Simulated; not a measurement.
Here is an unrelaxed guess for LiAl4As4.

```xyz
9
Lattice="5.3682 0.0000 0.0000 0.0000 5.3682 0.0000 -2.6841 -2.6841 6.6972" Properties=species:S:1:pos:R:3 pbc="T T T"
Li    2.6841    2.6841    0.0000
Al    2.6841    1.1790    6.2218
Al    1.5051    0.0000    0.4755
Al    2.6841   -1.5051    3.8241
Al    2.6841    1.5051    3.8241
As    4.1892    0.0000    2.8731
As    2.6841   -1.1790    6.2218
As    3.8631    0.0000    0.4755
As    1.1790    0.0000    2.8731
```

All numbers below come from DFT PBE, scalar-relativistic, plane waves, PAW. Settings: cutoff 420 eV, Γ-centred mesh 4×4×4 on the computed 9-atom cell, Gaussian smearing of 0.10 eV; no spin polarisation.

Energies over the elements count from the elements' standard structures at the same level, with no fitted energy shifts.

Q: Estimate its pressure, forces and energy as it stands.

A: The pressure is 17.3 GPa (the mean over three directions, positive in compression), the largest force is 2.20 eV/Å, and the energy is +0.28 eV/atom against the elements. The shortest distance is 2.33 Å.

Q: How much does it gain on relaxing, and where does it end?

A: Relaxing gains about 0.31 eV/atom (the start's value is from the coarse mesh, so the gain is rough) in 24 ionic steps and ends at −0.03 eV/atom on the finer mesh. The symmetry stays P1 (No. 1). The volume per atom grows by 23.3 %, from 21.4 to 26.5 Å³. The shortest distance goes from 2.33 Å (Al–As, Al–Al and As–As) to 2.46 Å (Al–As). Conventional cell: a = 5.695 Å, b = 6.051 Å, c = 7.957 Å, α = 108.2°, β = 106.9°, γ = 100.3°. Li has 2 As at 2.77–2.86 Å, 2 Al at 3.16–3.34 Å and 1 As at 3.31 Å; Al on its first site has 2 As at 2.46–2.53 Å, 2 Al at 2.61–2.62 Å and 1 Li at 3.16 Å; around As on its first site lie 2 As at 2.49–2.56 Å and 2 Al at 2.52–2.59 Å; 6 more sites not described.

The last run used an 8×8×6 mesh (in the run's order of axes) for its 9-atom cell and Gaussian smearing of 0.10 eV. For metals, differences of a few meV/atom aren't resolved. An odd number of electrons in the primitive cell allows no gap without spin; a larger cell or a magnetic state could open one. The cell is a metal run without spin; a magnetic state may lie lower. The reference form of As is held partly by dispersion forces, which this level lacks. The relaxation can't lower the symmetry of the start.

Wall time of the runs with 9 atoms in the input, where recorded: PBE single point, 27 s; PBE cell relaxation (2 runs), 7.9 to 40 min each. They ran on one thread of Arm Neoverse V1. Launch command: `dft run input.yaml --threads 1 --pin off --max-ram 2560MiB --backend cpu --events-out ev --progress --plain --runs-dir out`. The times give a sense of scale, and aren't a controlled comparison. The hosts were shared, so the times are rough. The program was a development build.
